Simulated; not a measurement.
input.yaml

```yaml
crystal:
  lattice:
    - [2.1997792159, 1.2700431225, 3.9825479832]
    - [-2.1997792159, 1.2700431225, 3.9825479832]
    - [0.0, -2.5400862449, 3.9825479832]
  atoms:
    - { symbol: Sb, position: [0.2303412899, 0.2303412899, 0.2303412899] }
    - { symbol: Sb, position: [0.7696587101, 0.7696587101, 0.7696587101] }
hamiltonian:
  xc: rpbe
  pseudopotentials:
    kind: paw_fr
    paw:
      Sb: "pseudopotentials/Sb.paw"
basis:
  ecutwfc: 420
  fft_grid_basis: typed
kpoints:
  mp_grid: { grid: [9, 9, 9], shift: [0, 0, 0] }
magnetization:
  noncollinear: true
  spin_orbit: true
scf:
  occupations: { method: fermi_dirac, width: 0.1 }
```

Output

```
Engine: dft, x86_64-unknown-linux-gnu
Pseudopotentials: kind: paw_fr
Pseudopotential: Sb, paw_fr, valence charge 15, recommended cutoff 420 eV (normal) 
Functional definition: RPBE
  parameter kappa = 0.804
  parameter beta = 0.06672455060314922
  exchange = rpbe_x(kappa = kappa, mu = beta*pi^2/3)
  correlation = pbe_c(beta = beta)
non-collinear run that drives no moment, with spin-orbit: no starting moment large enough to seed its density (crystal.atoms[].spin), no starting occupations that ask for one, no magnetisation constraint and no magnetic field, so the semilocal B_xc is pinned to zero
Crystal: 2 atoms, lattice volume = 66.759 Å³
Basis set: ecut = 420 eV, 1309 PW (Γ)
Bands: 38, of which v1, the nominal top of the filled ones, is band 30 counted from 1 (29 counted from 0)
Symmetry: 12 space group operations + 12 with time reversal
Magnetic group: BNS 166.98 (UNI 1328), of the structure as read, at distance tolerance 4.1e-5 Å
k-points: 85 of 729
Projection manifold: j_resolved (fully-relativistic pseudo-atomic orbitals)
Non-local potential: Sb, projectors of the file, l = 0: 2, l = 1: 4, l = 2: 4, l = 3: 4
PAW form: soft (Blöchl's): semilocal exchange-correlation on the pseudo side does not see the compensation charge
PAW frozen core: Sb, regenerated for the run's functional, and the local potential with it (the file was generated under x = pbe(κ = 0.804, μ = 0.2195149727645171), c = pbe(β = 0.06672455060314922))
PAW one-centre angular grid: Sb, 590 points (default); XC on 64 Gauss nodes
Initial density: superposition of atomic densities (chi_scale 0.1, normalization cell)
Initial wavefunctions: pseudopotential atomic-orbital guess
Functional: x = rpbe, c = pbe(β = 0.06672455060314922)
SCF iter   1: F=—  HF=-12991.179067 eV  |F-HF|=—  |Δ(HF+E_count)|=         —  Δρ=1.50e-2  dr2=1.09e-1  dr2_m=0.00e0 (ungated)  ethr=3.10e-3  |M|=0.00e0 ∫|m|=0.00e0 μB  |m|>n=0.0e0 m-floor=0.0e0 τ_xc=0.0e0  β_m=0.30  ⟨swp⟩=10.6  Hψ=9198  notcnv=0  defer=4
spin=Noncollinear: Kerker preconditioning applied to the charge; magnetization (m_x, m_y, m_z) channels mix plain (no charge-response kernel on spin).
SCF iter   2: F=—  HF=-12991.185371 eV  |F-HF|=—  |Δ(HF+E_count)|=   6.30e-3  Δρ=1.18e-2  dr2=7.08e-2  dr2_m=0.00e0 (ungated)  ethr=3.64e-4  |M|=0.00e0 ∫|m|=0.00e0 μB  |m|>n=0.0e0 m-floor=0.0e0 τ_xc=0.0e0  β_m=0.59  ⟨swp⟩=1.0  Hψ=1958  notcnv=0  defer=4
SCF iter   3: F=—  HF=-12991.195483 eV  |F-HF|=—  |Δ(HF+E_count)|=   1.01e-2  Δρ=2.16e-3  dr2=3.83e-3  dr2_m=0.00e0 (ungated)  ethr=2.36e-4  |M|=0.00e0 ∫|m|=0.00e0 μB  |m|>n=0.0e0 m-floor=0.0e0 τ_xc=0.0e0  β_m=0.66  ⟨swp⟩=1.4  Hψ=1649  notcnv=0  defer=4
SCF iter   4: F=—  HF=-12991.196191 eV  |F-HF|=—  |Δ(HF+E_count)|=   7.08e-4  Δρ=8.83e-4  dr2=1.00e-3  dr2_m=0.00e0 (ungated)  ethr=1.28e-5  |M|=0.00e0 ∫|m|=0.00e0 μB  |m|>n=0.0e0 m-floor=0.0e0 τ_xc=0.0e0  β_m=0.83  ⟨swp⟩=2.1  Hψ=2014  notcnv=0  defer=4
SCF iter   5: F=—  HF=-12991.196800 eV  |F-HF|=—  |Δ(HF+E_count)|=   6.09e-4  Δρ=3.71e-4  dr2=1.83e-4  dr2_m=0.00e0 (ungated)  ethr=3.35e-6  |M|=0.00e0 ∫|m|=0.00e0 μB  |m|>n=0.0e0 m-floor=0.0e0 τ_xc=0.0e0  β_m=0.91  ⟨swp⟩=2.0  Hψ=2014  notcnv=0  defer=4
SCF iter   6: F=—  HF=-12991.197053 eV  |F-HF|=—  |Δ(HF+E_count)|=   2.52e-4  Δρ=7.13e-5  dr2=2.89e-6  dr2_m=0.00e0 (ungated)  ethr=6.12e-7  |M|=0.00e0 ∫|m|=0.00e0 μB  |m|>n=0.0e0 m-floor=0.0e0 τ_xc=0.0e0  β_m=0.96  ⟨swp⟩=2.0  Hψ=2050  notcnv=0  defer=4
SCF iter   7: F=—  HF=-12991.197032 eV  |F-HF|=—  |Δ(HF+E_count)|=   2.09e-5  Δρ=1.72e-5  dr2=2.16e-7  dr2_m=0.00e0 (ungated)  ethr=9.64e-9  |M|=0.00e0 ∫|m|=0.00e0 μB  |m|>n=0.0e0 m-floor=0.0e0 τ_xc=0.0e0  β_m=0.98  ⟨swp⟩=2.9  Hψ=3020  notcnv=0  defer=6
SCF iter   8: F=-12991.197032 eV  HF=-12991.197032 eV  |F-HF|=2.91e-8  |Δ(HF+E_count)|=   5.83e-7  Δρ=5.32e-6  dr2=2.98e-8  dr2_m=0.00e0 (ungated)  ethr=3.33e-10  |M|=0.00e0 ∫|m|=0.00e0 μB  |m|>n=0.0e0 m-floor=0.0e0 τ_xc=0.0e0  ⟨swp⟩=3.0  Hψ=3479  notcnv=0
SCF 1 converged in 8 iterations: F = -12991.197032 eV  dr2 = 2.98e-8
SCF converged after 8 iterations
Magnetization: |M| = 0.0000 μB,  M = (+0.0000, +0.0000, +0.0000) μB
Absolute magnetization: 0.0000 μB (∫|m|)
  site 0: m = (+0.0000, +0.0000, +0.0000) μB, |m| = 0.0000 μB  (R = 1.22 Å)
  site 1: m = (+0.0000, +0.0000, +0.0000) μB, |m| = 0.0000 μB  (R = 1.22 Å)
Free energy (F): -12991.197032 eV
Harris-Foulkes:  -12991.197032 eV  (|F-HF|=2.91e-8)
Internal energy: -12991.189455 eV  (E = F + TS)
E sigma→0 (E₀):  -12991.193244 eV
Entropy (-TS):   -0.007577 eV (-3.788 meV/atom)
Fermi energy:    8.747851 eV
--- Per-component energies (eV) ---
  E_band       = -373.640987
  E_kinetic    = 411.421740
  E_local      = -3364.060890  (includes V_loc(G=0)·N_el)
  E_nonlocal   = 723.782556
  E_hartree    = 1516.954200
  E_xc         = -276.396725
  E_vxc        = -190.672667  (∫ρ·V_xc dr)
  E_paw        = -9173.232762  (= ΣΔE_a)
  E_vpaw       = -988.021584  (= ΣTr[D̂ρ^β])
  E_aug_tail   = -0.000003  (compensation charges beyond the density's cutoff)
  E_ewald      = -2829.638254
  E_core_change = -0.019319  (= ΣΔE_core)
  E_smearing   = -0.007577  (= −TS)
  E_closure    = 0.000000  (closes the sum)
  Σ components = -12991.197032   (vs F -12991.197032, Δ=0.00e0)
```

Cost: the run behind this (2 atoms in its input) took 6.2 s on 4 threads (processor not recorded). The program was a development build.
